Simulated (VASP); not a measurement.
# CdO (P6_3mc) in VASP: band structure with PBEsol

Aim: the band structure of CdO with PBEsol.

All numbers are computed with VASP 6.6.1; they aren't measurements. Logs are shortened: lines on timing, memory, paths and dates and some standing lists are left out, and cuts for length are marked.

### 1 The structure

The structure is hexagonal, space group P6_3mc (No. 186). Conventional cell: a = 3.637 Å, b = 3.637 Å, c = 5.682 Å, α = 90.00°, β = 90.00°, γ = 120.00°. Cd (site symmetry 3m) is surrounded by 4 O at 2.19 to 2.21 Å. Around O (site symmetry 3m) lie 4 Cd at 2.19 to 2.21 Å.

The cell was built by a generator and needn't be a form met in nature.

### 2 Band structure, PBEsol

The input, INCAR:

```
SYSTEM = CdO
  ALGO = Normal
  EDIFF = 1E-6
  ENCUT = 520
  GGA = PS
  ICORELEVEL = 1
  ISIF = 2
  ISMEAR = 0
  LASPH = .TRUE.
  LCHARG = .FALSE.
  LREAL = .FALSE.
  LWAVE = .FALSE.
  NBANDS = 26
  NELM = 80
  PREC = Accurate
  SIGMA = 0.03
```

The input, KPOINTS:

```
k-points
0
G
  9 9 5
  0 0 0
```

The input, POSCAR:

```
CdO                                     
1.0
    3.6369244252      0.0000000000      0.0000000000
   -1.8184622076      3.1496689383      0.0000000000
    0.0000000000      0.0000000000      5.6818386932
  Cd              O             
     2     2
Direct
     0.3333333300000021    0.6666666699999979    0.4946235529513326
     0.6666666699999979    0.3333333300000021    0.9946235529513326
     0.6666666699999979    0.3333333300000021    0.3843864470486684
     0.3333333300000021    0.6666666699999979    0.8843864470486683
```

The input, KPOINTS_OPT:

```
explicit points
96
Reciprocal
 0.0000000000  0.0000000000  0.0000000000 1
 0.0555555556  0.0000000000  0.0000000000 1
 0.1111111111  0.0000000000  0.0000000000 1
 0.1666666667  0.0000000000  0.0000000000 1
 0.2222222222  0.0000000000  0.0000000000 1
 0.2777777778  0.0000000000  0.0000000000 1
 0.3333333333  0.0000000000  0.0000000000 1
 0.3888888889  0.0000000000  0.0000000000 1
 0.4444444444  0.0000000000  0.0000000000 1
 0.5000000000  0.0000000000  0.0000000000 1
 0.5000000000  0.0000000000  0.0000000000 1
 0.4814814815  0.0370370370  0.0000000000 1
 0.4629629630  0.0740740741  0.0000000000 1
 0.4444444444  0.1111111111  0.0000000000 1
 0.4259259259  0.1481481481  0.0000000000 1
 0.4074074074  0.1851851852  0.0000000000 1
 0.3888888889  0.2222222222  0.0000000000 1
 0.3703703703  0.2592592592  0.0000000000 1
 0.3518518518  0.2962962963  0.0000000000 1
 0.3333333333  0.3333333333  0.0000000000 1
 0.3333333333  0.3333333333  0.0000000000 1
 0.2962962963  0.2962962963  0.0000000000 1
 0.2592592592  0.2592592592  0.0000000000 1
 0.2222222222  0.2222222222  0.0000000000 1
 0.1851851852  0.1851851852  0.0000000000 1
 0.1481481481  0.1481481481  0.0000000000 1
 0.1111111111  0.1111111111  0.0000000000 1
 0.0740740741  0.0740740741  0.0000000000 1
 0.0370370370  0.0370370370  0.0000000000 1
 0.0000000000  0.0000000000  0.0000000000 1
 0.0000000000  0.0000000000  0.0000000000 1
 0.0000000000  0.0000000000  0.0555555556 1
 0.0000000000  0.0000000000  0.1111111111 1
 0.0000000000  0.0000000000  0.1666666667 1
 0.0000000000  0.0000000000  0.2222222222 1
 0.0000000000  0.0000000000  0.2777777778 1
 0.0000000000  0.0000000000  0.3333333333 1
 0.0000000000  0.0000000000  0.3888888889 1
 0.0000000000  0.0000000000  0.4444444444 1
 0.0000000000  0.0000000000  0.5000000000 1
 0.0000000000  0.0000000000  0.5000000000 1
 0.0555555556  0.0000000000  0.5000000000 1
 0.1111111111  0.0000000000  0.5000000000 1
 0.1666666667  0.0000000000  0.5000000000 1
 0.2222222222  0.0000000000  0.5000000000 1
 0.2777777778  0.0000000000  0.5000000000 1
 0.3333333333  0.0000000000  0.5000000000 1
 0.3888888889  0.0000000000  0.5000000000 1
 0.4444444444  0.0000000000  0.5000000000 1
 0.5000000000  0.0000000000  0.5000000000 1
 0.5000000000  0.0000000000  0.5000000000 1
 0.4814814815  0.0370370370  0.5000000000 1
 0.4629629630  0.0740740741  0.5000000000 1
 0.4444444444  0.1111111111  0.5000000000 1
 0.4259259259  0.1481481481  0.5000000000 1
 0.4074074074  0.1851851852  0.5000000000 1
 0.3888888889  0.2222222222  0.5000000000 1
 0.3703703703  0.2592592592  0.5000000000 1
 0.3518518518  0.2962962963  0.5000000000 1
 0.3333333333  0.3333333333  0.5000000000 1
 0.3333333333  0.3333333333  0.5000000000 1
 0.2962962963  0.2962962963  0.5000000000 1
 0.2592592592  0.2592592592  0.5000000000 1
 0.2222222222  0.2222222222  0.5000000000 1
 0.1851851852  0.1851851852  0.5000000000 1
 0.1481481481  0.1481481481  0.5000000000 1
 0.1111111111  0.1111111111  0.5000000000 1
 0.0740740741  0.0740740741  0.5000000000 1
 0.0370370370  0.0370370370  0.5000000000 1
 0.0000000000  0.0000000000  0.5000000000 1
 0.5000000000  0.0000000000  0.5000000000 1
 0.5000000000  0.0000000000  0.4444444444 1
 0.5000000000  0.0000000000  0.3888888889 1
 0.5000000000  0.0000000000  0.3333333333 1
 0.5000000000  0.0000000000  0.2777777778 1
 0.5000000000  0.0000000000  0.2222222222 1
 0.5000000000  0.0000000000  0.1666666667 1
 0.5000000000  0.0000000000  0.1111111111 1
 0.5000000000  0.0000000000  0.0555555556 1
 0.5000000000  0.0000000000  0.0000000000 1
 0.3333333333  0.3333333333  0.0000000000 1
 0.3333333333  0.3333333333  0.0555555556 1
 0.3333333333  0.3333333333  0.1111111111 1
 0.3333333333  0.3333333333  0.1666666667 1
 0.3333333333  0.3333333333  0.2222222222 1
 0.3333333333  0.3333333333  0.2777777778 1
 0.3333333333  0.3333333333  0.3333333333 1
 0.3333333333  0.3333333333  0.3888888889 1
 0.3333333333  0.3333333333  0.4444444444 1
 0.3333333333  0.3333333333  0.5000000000 1
 0.0000000000  0.0000000000  0.0000000000 1
 0.0000000000  0.0000000000  0.5000000000 1
 0.3333333333  0.3333333333  0.5000000000 1
 0.3333333333  0.3333333333  0.0000000000 1
 0.5000000000  0.0000000000  0.5000000000 1
 0.5000000000  0.0000000000  0.0000000000 1
```

Potentials or basis: VASP PAW PBE potentials, release 64 (Cd, O).

The run is started by

```sh
$ cat potpaw_PBE.64/Cd/POTCAR potpaw_PBE.64/O/POTCAR > POTCAR
$ mpirun -np 1 vasp_std > vasp.out
```

OUTCAR:

```text
SYSTEM = CdO
   EDIFF = 1E-6
   ENCUT = 520
   GGA = PS
   ISIF = 2
   ISMEAR = 0
   LASPH = .TRUE.
   LREAL = .FALSE.
   NELM = 80
   PREC = Accurate

 ion  position               nearest neighbor table
   1  0.333  0.667  0.495-   3 2.19   3 2.19   3 2.19   4 2.21   2 3.53   2 3.53   2 3.53   2 3.53
                             2 3.53   2 3.53
   2  0.667  0.333  0.995-   4 2.19   4 2.19   4 2.19   3 2.21   1 3.53   1 3.53   1 3.53   1 3.53
                             1 3.53   1 3.53
   3  0.667  0.333  0.384-   1 2.19   1 2.19   1 2.19   2 2.21
   4  0.333  0.667  0.884-   2 2.19   2 2.19   2 2.19   1 2.21

  LATTYP: Found a hexagonal cell.
 ALAT       =     3.6369244252
 C/A-ratio  =     1.5622647130

  Lattice vectors:

 A1 = (   3.6369244252,   0.0000000000,   0.0000000000)
 A2 = (  -1.8184622076,   3.1496689383,   0.0000000000)
 A3 = (   0.0000000000,   0.0000000000,   5.6818386932)

Analysis of symmetry for initial positions (statically):
=====================================================================
 Subroutine PRICEL returns:
 Original cell was already a primitive cell.

 Routine SETGRP: Setting up the symmetry group for a
 hexagonal supercell.

 Subroutine GETGRP returns: Found 12 space group operations
 (whereof  6 operations were pure point group operations)
 out of a pool of 24 trial point group operations.

The static configuration has the point symmetry C_3v.
 The point group associated with its full space group is C_6v.

Analysis of symmetry for dynamics (positions and initial velocities):
=====================================================================
 Subroutine PRICEL returns:
 Original cell was already a primitive cell.

 Routine SETGRP: Setting up the symmetry group for a
 hexagonal supercell.

 Subroutine GETGRP returns: Found 12 space group operations
 (whereof  6 operations were pure point group operations)
 out of a pool of 24 trial point group operations.

The dynamic configuration has the point symmetry C_3v.
 The point group associated with its full space group is C_6v.

 Subroutine INISYM returns: Found 12 space group operations
 (whereof  6 operations are pure point group operations),
 and found     1 'primitive' translations

----------------------------------------------------------------------------------------

                                     Primitive cell

  volume of cell :      65.0861

  direct lattice vectors                    reciprocal lattice vectors
     3.636924425  0.000000000  0.000000000     0.274957597  0.158746842  0.000000000
    -1.818462208  3.149668938  0.000000000     0.000000000  0.317493686  0.000000000
     0.000000000  0.000000000  5.681838693     0.000000000  0.000000000  0.175999365

  length of vectors
     3.636924425  3.636924418  5.681838693     0.317493685  0.317493686  0.175999365

  position of ions in fractional coordinates (direct lattice)
     0.333333330  0.666666670  0.494623553
     0.666666670  0.333333330  0.994623553
     0.666666670  0.333333330  0.384386447
     0.333333330  0.666666670  0.884386447

  ion indices of the primitive-cell ions
   primitive index   ion index
                 1           1
                 2           2
                 3           3
                 4           4

----------------------------------------------------------------------------------------

 KPOINTS: k-points

Automatic generation of k-mesh.
 Grid dimensions read from file:
 generate k-points for:    9    9    5

 Generating k-lattice:

  Cartesian coordinates                     Fractional coordinates (reciprocal lattice)
     0.030550844  0.017638538  0.000000000     0.111111111  0.000000000  0.000000000
     0.000000000  0.035277076  0.000000000     0.000000000  0.111111111  0.000000000
     0.000000000  0.000000000  0.035199873     0.000000000  0.000000000  0.200000000

  Length of vectors
     0.035277076  0.035277076  0.035199873

  Shift w.r.t. Gamma in fractional coordinates (k-lattice)
     0.000000000  0.000000000  0.000000000

 Subroutine IBZKPT returns following result:
 ===========================================

 Found     36 irreducible k-points:

 Following reciprocal coordinates:
            Coordinates               Weight
  0.000000  0.000000  0.000000      1.000000
  0.111111  0.000000  0.000000      6.000000
  0.222222  0.000000  0.000000      6.000000
  0.333333  0.000000  0.000000      6.000000
  0.444444  0.000000  0.000000      6.000000
  0.111111  0.111111  0.000000      6.000000
[... 16 lines left out ...]
  0.333333  0.222222  0.200000     24.000000
  0.333333  0.333333  0.200000      4.000000
 [... further k-points ...]
   k-points           NKPTS =     36   k-points in BZ     NKDIM =     36   number of bands    NBANDS=     26
   number of dos      NEDOS =    301   number of ions     NIONS =      4
   total plane-waves  NPLWV =  32928
   dimension x,y,z NGX =    28 NGY =   28 NGZ =   42
   dimension x,y,z NGXF=    56 NGYF=   56 NGZF=   84
   ions per type =               2   2
   NGX,Y,Z   is equivalent  to a cutoff of  12.80, 12.80, 12.29 a.u.
   NGXF,Y,Z  is equivalent  to a cutoff of  25.60, 25.60, 24.58 a.u.
 SYSTEM =  CdO
   PREC   = accura    normal or accurate (medium, high low for compatibility)
   ISTART =      0    job   : 0-new  1-cont  2-samecut
   ICHARG =      2    charge: 1-file 2-atom 10-const
   ISPIN  =      1    spin polarized calculation?
   LNONCOLLINEAR =      F non collinear calculations
   LSORBIT =      F    spin-orbit coupling
   LASPH  =      T    aspherical Exc in radial PAW
   ENCUT  =  520.0 eV  38.22 Ry    6.18 a.u.   6.76  6.76 10.56*2*pi/ulx,y,z
   NELM   =     80;   NELMIN=  2; NELMDL= -5     # of ELM steps
   EDIFF  = 0.1E-05   stopping-criterion for ELM
   LREAL  =      F    real-space projection
[... 7 lines left out ...]
   TEBEG  =    0.0;   TEEND  =   0.0 temperature during run
   PSTRESS=    0.0 pullay stress
   NELECT =      36.0000    total number of electrons
   NUPDOWN=      -1.0000    fix difference up-down
   EMIN   =  10.00;   EMAX   =-10.00  energy-range for DOS
   EFERMI =   0.00;   METHOD = LEGACY
   ISMEAR =     0;   SIGMA  =   0.03  broadening in eV -4-tet -1-fermi 0-gaus
   EFERMI_NEDOS =   21; number of points for ismear=-14 and -15
   IALGO  =     38    algorithm
   IMIX   =      4    mixing-type and parameters
     AMIX     =   0.40;   BMIX     =  1.00
     AMIX_MAG =   1.60;   BMIX_MAG =  1.00
  volume/ion in A,a.u.               =      16.27       109.81
  Fermi-wavevector in a.u.,A,eV,Ry     =   1.343836  2.539482 24.570699  1.805895
  Thomas-Fermi vector in A             =   2.471878
   LORBIT       =      0    0 simple, 1 ext, 2 COOP (PROOUT), +10 PAW based schemes
   GGA     = PS    functional components
   LHFCALC =     F    Hartree Fock is set to
   AEXX    =    0.0000 exact exchange contribution
   IVDW    =     0    specifies the selected vdW correction
   LEPSILON=     F    determine dielectric tensor
   LRPA    =     F    only Hartree local field effects (RPA)
 non-spin polarized calculation
 Gauss-broadening in eV      SIGMA  =   0.03
  energy-cutoff  :      520.00
  volume of cell :       65.09
 maximum number of plane-waves:      1773
 NGX is ok and might be reduce to    28
   NGX = 13   NGY = 13   NGZ = 21

 number of electron      36.0000011 magnetization

 Free energy of the ion-electron system (eV)
  ---------------------------------------------------
  ext. energy  EPLUGINS =         0.00000000
  ---------------------------------------------------
  free energy    TOTEN  =       -16.78660560 eV

  energy without entropy =      -16.78651932  energy(sigma->0) =      -16.78656246

 the core state eigenenergies are
   1-  1s -26513.5220  2s  -3930.6750  2p  -3525.9281  3s   -727.6112  3p   -594.9000
       3d   -387.3424  4s    -99.9119  4p    -60.9925
   2-  1s -26513.5220  2s  -3930.6750  2p  -3525.9281  3s   -727.6112  3p   -594.9000
       3d   -387.3424  4s    -99.9119  4p    -60.9925
   3-  1s   -504.7543
   4-  1s   -504.7543

 E-fermi :   0.2615     XC(G=0): -10.4436

 val. band max:        0.2612827375   @ k =   0.0000   0.0000   0.0000
 cond. band min:       0.9752401318   @ k =   0.0000   0.0000   0.2000
 fundamental gap:      0.7139573944
 Fermi energy:         0.2614957441

 k-point     1 :       0.0000    0.0000    0.0000
  band No.  band energies     occupation
      1     -16.5860      2.00000
      2     -16.2799      2.00000
      3      -6.7396      2.00000
      4      -6.7396      2.00000
      5      -6.6253      2.00000
      6      -6.5770      2.00000
[... 260 lines left out ...]
      6      -6.1781      2.00000
[... 14 lines left out ...]
     21       7.6179      0.00000
     22       7.6943      0.00000

------------------------ aborting loop because EDIFF is reached ----------------------------------------

  FORCE on cell =-STRESS in cart. coord.  units (eV):
  Direction    XX          YY          ZZ          XY          YZ          ZX
  --------------------------------------------------------------------------------------
  -------------------------------------------------------------------------------------
  Total        0.0480774      0.0480774      0.0479810      0.0000000      0.0000000      0.0000000
  in kB        1.1834858      1.1834858      1.1811135      0.0000000      0.0000000      0.0000000
  external PRESSURE =       1.1826950 kB  Pullay stress =       0.0000000 kB

 VOLUME and BASIS-vectors are now :
 -----------------------------------------------------------------------------
  energy-cutoff  :      520.00
  volume of cell :       65.09
      direct lattice vectors                 reciprocal lattice vectors
     3.636924425  0.000000000  0.000000000     0.274957597  0.158746842  0.000000000
    -1.818462208  3.149668938  0.000000000     0.000000000  0.317493686  0.000000000
     0.000000000  0.000000000  5.681838693     0.000000000  0.000000000  0.175999365

 POSITION                                       TOTAL-FORCE (eV/Angst)
 -----------------------------------------------------------------------------------
     -0.00000      2.09978      2.81037        -0.000000      0.000000     -0.000387
      1.81846      1.04989      5.65129        -0.000000     -0.000000     -0.000387
      1.81846      1.04989      2.18402         0.000000     -0.000000      0.000387
     -0.00000      2.09978      5.02494        -0.000000      0.000000      0.000387
 -----------------------------------------------------------------------------------
    total drift:                                0.000006     -0.000003      0.000055

  FREE ENERGIE OF THE ION-ELECTRON SYSTEM (eV)
  ---------------------------------------------------
  free  energy   TOTEN  =       -16.7866055954 eV

  energy  without entropy=      -16.7865193208  energy(sigma->0) =      -16.78656246
```

Wall time 94 s (1 thread of Intel Xeon Platinum 8259CL at 2.50GHz (Skylake/Cascade Lake), shared host); peak memory 0.22 GiB.

Results:

* Free energy: -16.7866 eV
* Pressure: 0.1 GPa
* Band gap along the path: none (metal or under the smearing width)

Levels at the corners of the path, in eV from the Fermi level:
```tsv
point	band 16	band 17	band 18	band 19	band 20	band 21
Γ	-0.31	-0.11	0.00	0.00	3.95	6.65
M	-1.91	-1.00	-0.79	4.31	5.62	7.04
M	-1.91	-1.00	-0.79	4.31	5.62	7.04
K	-1.55	-1.55	-1.50	5.93	5.93	6.76
K	-1.55	-1.55	-1.50	5.93	5.93	6.76
Γ	-0.31	-0.11	0.00	0.00	3.95	6.65
Γ	-0.31	-0.11	0.00	0.00	3.95	6.65
A	-0.32	-0.32	-0.32	2.26	2.26	8.89
A	-0.32	-0.32	-0.32	2.26	2.26	8.89
L	-1.31	-1.05	-1.05	4.75	4.75	6.61
L	-1.31	-1.05	-1.05	4.75	4.75	6.61
H	-2.31	-0.94	-0.94	6.59	6.59	6.94
H	-2.31	-0.94	-0.94	6.59	6.59	6.94
A	-0.32	-0.32	-0.32	2.26	2.26	8.89
L	-1.31	-1.05	-1.05	4.75	4.75	6.61
M	-1.91	-1.00	-0.79	4.31	5.62	7.04
K	-1.55	-1.55	-1.50	5.93	5.93	6.76
H	-2.31	-0.94	-0.94	6.59	6.59	6.94
```

Core levels (eV, on the scale of the bands):
| atom | levels |
| --- | --- |
| 1 Cd | 1s -26513.5, 2s -3930.7, 2p -3525.9, 3s -727.6, 3p -594.9, 3d -387.3, 4s -99.9, 4p -61.0 |
| 2 Cd | 1s -26513.5, 2s -3930.7, 2p -3525.9, 3s -727.6, 3p -594.9, 3d -387.3, 4s -99.9, 4p -61.0 |
| 3 O | 1s -504.8 |
| 4 O | 1s -504.8 |

Caveat: the PAW data sets were made with another functional, which shifts forces and pressure a little.
